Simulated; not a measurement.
Theory: DFT PBE, scalar-relativistic, plane waves, PAW. Settings: cutoff 420 eV, Γ-centred meshes spaced at most about 0.3 Å⁻¹ (2π included), Gaussian smearing. No spin polarisation.

These are static total energies at zero pressure.

Compare these two cells of BeTeS4, each relaxed at this level.

A.

```yaml
crystal:
  lattice:
    - [4.17040, 0.00000, 0.00000]
    - [1.23974, 4.79453, 0.00000]
    - [0.50041, 2.25278, 7.21789]
  atoms:
    - { symbol: Be, position: [0.50000, 0.00000, 0.50000] }
    - { symbol: Te, position: [0.00000, 0.50000, 0.50000] }
    - { symbol: S, position: [0.78711, 0.05039, 0.73504] }
    - { symbol: S, position: [0.21289, 0.94961, 0.26496] }
    - { symbol: S, position: [0.77797, 0.27109, 0.26499] }
    - { symbol: S, position: [0.22203, 0.72891, 0.73501] }
```

B.

```yaml
crystal:
  lattice:
    - [-2.93182, 2.93182, 4.46920]
    - [2.93182, -2.93182, 4.46920]
    - [2.93182, 2.93182, -4.46920]
  atoms:
    - { symbol: Be, position: [0.25000, 0.75000, 0.50000] }
    - { symbol: Te, position: [0.00000, 0.00000, 0.00000] }
    - { symbol: S, position: [0.35370, 0.87375, 0.94610] }
    - { symbol: S, position: [0.92764, 0.40760, 0.05390] }
    - { symbol: S, position: [0.59240, 0.64630, 0.52005] }
    - { symbol: S, position: [0.12625, 0.07236, 0.47995] }
```

Task: Which is lower in energy, and by how much?

Result: They are level within the accuracy (1 meV/atom apart, with B the lower in these runs). A has space group P-1 (No. 2), 24.1 Å³/atom and a gap of 0.34 eV on its mesh; B has space group I-4 (No. 82), 25.6 Å³/atom and a gap of 1.14 eV. Counting S atoms around Be and Te (those within 1.25 times the shortest such distance or 1.15 times the sum of covalent radii, 1.27 where that leaves under three), A and B both have Be 4, Te 4. A holds S–S pairs (shortest 2.09 Å); in B the shortest S–S distance is 3.27 Å. Both come from invented guesses. The lowest form computed isn't among them: it has space group P2/c (No. 13), 29.7 Å³/atom and lies 129 meV/atom below the best shown.

Weakly bound directions are ill-defined at this level, which has no dispersion term (P-1), and this can change margins and order among such cells. Spin–orbit coupling, which can matter for Te, is left out. Kohn–Sham gaps at this level usually fall short of measured ones. The missing spin–orbit coupling can work the other way here. Cells relaxed within their symmetry can be saddle points. Some types were kept out of the candidates beforehand, so the set may lack a known form.
